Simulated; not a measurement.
**From formation energies to a reaction energy: Ti2WC3**

Theory: DFT PBE, scalar-relativistic, plane waves, PAW. All cells share a 420 eV cutoff and Γ-centred k meshes spaced at most about 0.3 Å⁻¹ (about 0.25 or finer for metals, 2π included). No spin polarisation.

The zero of energy is the elements' standard structures at the same level; no fitted shifts are applied.

These are static total energies at zero pressure. Spin–orbit coupling, which can matter for W, is left out. The reference form of C is held partly by dispersion forces, which this level lacks.

A trial structure of Ti2WC3 (reached from: Ti and W ordered on rock salt sites; relaxed: space group P-3m1 (No. 164), a = 3.068 Å, c = 7.537 Å) has a formation energy of -0.566 eV/atom. At its composition the lowest mixture among the elements and 8 reference phases computed alike (others may be missing) consists of these:

```tsv
phase	source	ΔE_f (eV/atom)
TiC (Fm-3m)	textbook type	-0.831
WC (P-6m2)	Materials Project	-0.145
```

Question: Write the balanced decomposition and find its energy per atom, per formula unit and per mole of formula units.

Answer: Balancing Ti, W and C gives Ti2WC3 → 2 TiC + WC. The left side holds 6 atoms, and the products take 4/6 (TiC) and 2/6 (WC) of them. The mixture therefore lies at 4/6 × (-0.831) + 2/6 × (-0.145) = -0.602 eV/atom. The reaction energy is -0.602 − (-0.566) = -0.036 eV/atom. Times 6 atoms that is -0.216 eV per Ti2WC3, and times 96.485 it is -21 kJ per mole of Ti2WC3. Decomposition is downhill, so the trial structure is unstable against this mixture.
